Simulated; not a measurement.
**Relaxing carbon (A15)**

These are results of an electronic-structure code, DFT, LDA (PW92), plane waves (420 eV) with PAW, scalar-relativistic, not measurements. (PAW data from PBE, frozen cores regenerated.)

k-point mesh 7×7×7, Fermi-Dirac smearing 0.1 eV, no spin polarisation. Cell and atoms relax.

Starting structure:

```yaml
crystal:
  lattice:
    - [3.7546000832, 0.0, 0.0]
    - [0.0, 3.7546000832, 0.0]
    - [0.0, 0.0, 3.7546000832]
  atoms:
    - { symbol: C, position: [0.0, 0.0, 0.0] }
    - { symbol: C, position: [0.5, 0.5, 0.5] }
    - { symbol: C, position: [0.25, 0.0, 0.5] }
    - { symbol: C, position: [0.75, 0.0, 0.5] }
    - { symbol: C, position: [0.5, 0.25, 0.0] }
    - { symbol: C, position: [0.5, 0.75, 0.0] }
    - { symbol: C, position: [0.0, 0.5, 0.25] }
    - { symbol: C, position: [0.0, 0.5, 0.75] }
hamiltonian:
  xc: lda
  pseudopotentials:
    kind: paw
    paw:
      C: "pseudopotentials/C.paw"
basis:
  ecutwfc: 420
  fft_grid_basis: typed
kpoints:
  mp_grid: { grid: [7, 7, 7], shift: [0, 0, 0] }
magnetization:
  spin_polarized: false
scf:
  occupations: { method: fermi_dirac, width: 0.1 }
relax:
  max_steps: 60
  f_tol: 0.01
  cell: {}
```

Q: The pressure at the start is 5.9 GPa. By how much does the volume change?

A: From 6.62 to 6.82 Å³ per atom, 3.0 %. The final cell has a = 3.792 Å.

Q: How much energy does the relaxation gain?

A: 3.6 meV per atom.

Run time: the run behind this (8 atoms in its input) took 7.9 s on 2 threads (processor not recorded). The program was a development build.
